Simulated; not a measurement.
6 guesses for SnGe2 and where they end

These are results of DFT PBE, scalar-relativistic, plane waves, PAW, not measurements. All cells share a 420 eV cutoff and Γ-centred k meshes spaced at most about 0.3 Å⁻¹ (about 0.25 or finer for metals, 2π included). No spin polarisation in the final relaxations.

Each guess was relaxed in cell and atoms at zero pressure, within the symmetry of its start. Temperature and zero-point effects are left out. Coordination counts Ge atoms around Sn (those within 1.25 times the shortest such distance or 1.15 times the sum of covalent radii, 1.27 where that leaves under three; a plus sign parts nearer from farther groups; the shortest distance is added where it exceeds 1.18 times the sum of covalent radii).

| guess | made from | start group | V start (Å³/atom) | end group | V end (Å³/atom) | coordination at the end | gap on mesh (eV) | E over the lowest end (meV/atom) |
| --- | --- | --- | --- | --- | --- | --- | --- | --- |
| 1 | ScB2 type | P6/mmm | 19.8 | P6/mmm | 23.2 | Sn 12 from 3.3 Å | 0 | 39 |
| 2 | ZrH2 type | I4/mmm | 18.8 | ? | ? | ? | ? | ? |
| 3 | random cell | P4/mmm | 23.8 | P4/mmm | 24.2 | Sn 8 from 3.1 Å | 0 | 0 |
| 4 | Cu2Se type | F-43m | 20.6 | F-43m | 25.4 | Sn 4+6 | 0 | 37 |
| 5 | ScH2 type | Fm-3m | 18.0 | Fm-3m (fluorite) | 26.1 | Sn 8 | 0 | 116 |
| 6 | YbFe2 type | Fd-3m | 22.8 | Fd-3m (cubic Laves (C15)) | 22.4 | Sn 12 from 3.4 Å | 0 | 16 |

Guess 2 as it starts:

```xyz
3
Lattice="-2.2289 2.2289 2.8323 2.2289 -2.2289 2.8323 2.2289 2.2289 -2.8323" Properties=species:S:1:pos:R:3 pbc="T T T"
Sn    0.0000    0.0000    0.0000
Ge    0.0000    2.2289    1.4161
Ge    2.2289    0.0000    1.4161
```

Task: Predict the end of this guess and its energy over the lowest end.

Result: It ends in space group I4/mmm (No. 139), with a = 5.199 Å, c = 5.714 Å, 25.7 Å³/atom and no gap. It lies 88 meV/atom over the lowest end, above guess 1 and below guess 5. Counting Ge atoms around Sn, this end has Sn 8 and the lowest (guess 3) has Sn 8 from 3.1 Å.

```yaml
crystal:
  lattice:
    - [-2.59965, 2.59965, 2.85683]
    - [2.59965, -2.59965, 2.85683]
    - [2.59965, 2.59965, -2.85683]
  atoms:
    - { symbol: Sn, position: [0.00000, 0.00000, 0.00000] }
    - { symbol: Ge, position: [0.75000, 0.25000, 0.50000] }
    - { symbol: Ge, position: [0.25000, 0.75000, 0.50000] }
```

Energies over the elements count from the elements' standard structures at the same level, with no fitted energy shifts. The references include grey tin.

Task: Is the lowest end bound against the elements?

Result: No: its formation energy is +0.25 eV/atom. It can't be a ground state, since the elements alone are lower.

The k mesh leaves some 4 meV/atom of noise in the energy of each metallic cell. Cells relaxed within their symmetry can be saddle points. A lower structure may well exist outside this small set. Some types were kept out of the candidates beforehand, so the set may lack a known form.

None of these arrangements offers a favourable way to combine Sn and Ge. Both elements have four valence electrons and similar electronegativities, so charge transfer can do little to stabilise a fluorite-like packing. The crowded frameworks also give up the directed sp³ bonds that stabilise the diamond-type elements, which probably accounts for much of the positive formation energy and fits the absence of a gap.

Coordination number alone doesn't set the order: ends with eight Ge around Sn include both the lowest and the highest. Guess 2 is a tetragonally compressed relative of fluorite, and its lower energy probably reflects the closer Ge–Ge contacts along c, though these remain long for single bonds. The order of guesses 1 and 4 is unresolved.

The formation energy shouldn't be read as the cost of mixing Sn into Ge in general, since metastable diamond-type alloys keep the tetrahedral network and pay mainly for size mismatch, and no such arrangement appears among these ends.

Cost: 6 of the runs behind this (PBE cell relaxation; inputs of 3 to 6 atoms) took 54 s to 6.8 min of wall time each (median 2 min), on one thread of Intel Xeon at 2.5 GHz (Skylake/Cascade Lake). Launch command: `dft run input.yaml --threads 1 --pin off --max-ram 2560MiB --backend cpu --events-out ev --progress --plain --runs-dir out`. The hosts were shared, and the program was a development build.
